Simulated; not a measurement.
Level of theory: DFT PBE, scalar-relativistic, plane waves, PAW. Settings: cutoff 420 eV, Γ-centred meshes spaced at most about 0.3 Å⁻¹, and about 0.25 Å⁻¹ or finer for metals (2π included), Gaussian smearing. No spin polarisation.

Each guess is relaxed in cell and atoms at zero pressure, on a coarse mesh first where it starts far from rest and then on a converged one. The steps can't lower the symmetry of the start, but it can rise. Energies are static (0 K, no zero-point motion).

Two unrelaxed guesses for Ga2Te2O:

A.

```xyz
5
Lattice="4.5254 0.0000 0.0000 -2.2627 3.9191 0.0000 0.0000 0.0000 7.4454" Properties=species:S:1:pos:R:3 pbc="T T T"
Ga    2.2627    1.3064    2.7157
Ga    0.0000    2.6128    4.7297
Te    2.2627    1.3064    5.5517
Te    0.0000    2.6128    1.8937
O     0.0000    0.0000    0.0000
```

B.

```xyz
5
Lattice="4.1300 0.0000 0.0000 -2.0650 3.5767 0.0000 0.0000 0.0000 9.5505" Properties=species:S:1:pos:R:3 pbc="T T T"
Ga    0.0000    2.3845    4.7752
Ga    2.0650    1.1922    4.7752
Te    0.0000    0.0000    2.8538
Te    0.0000    0.0000    6.6967
O     0.0000    0.0000    0.0000
```

Problem. Do they relax into the same structure? If not, which is lower?

Solution. No. B ends lower, by 68 meV/atom. A: P-3m1 at 26.4 Å³/atom → P-3m1 at 21.5 Å³/atom; B: P6/mmm at 28.2 Å³/atom → P6/mmm at 29.2 Å³/atom. Counting O or Te atoms around Ga (for each partner element, those within 1.25 times its shortest distance or 1.15 times the sum of covalent radii, where it is the nearest in units of that sum or under 1.3; a plus sign parts groups by distance over the sum of covalent radii; the shortest distance is added where it exceeds 1.18 times the sum of covalent radii), the end of A has Ga 3+1 and the end of B has Ga 6 from 3.2 Å. End of A. Conventional cell: a = 4.115 Å, c = 7.326 Å. Around Ga lie 3 Te at 2.72 Å, 3 Ga at 2.96 Å and 1 Te at 3.08 Å; Te is surrounded by 3 Ga at 2.72 Å, 3 O at 2.79 Å and 1 Ga at 3.08 Å; around O lie 6 Te at 2.79 Å. End of B. Conventional cell: a = 4.785 Å, c = 7.364 Å. Ga is surrounded by 3 Ga at 2.76 Å and 6 Te at 3.22 Å; around Te lie 1 O at 2.03 Å and 6 Ga at 3.22 Å; around O lie 2 Te at 2.03 Å.

Ends held by symmetry can be saddle points. Neither end is the lowest form computed: that has space group P6_3/mmc (No. 194) and lies 0.69 eV/atom below the better end. Spin–orbit coupling, which can matter for Te, is left out. Some structure types and database cells were kept out of the candidates from the start, so a known form may be missing.
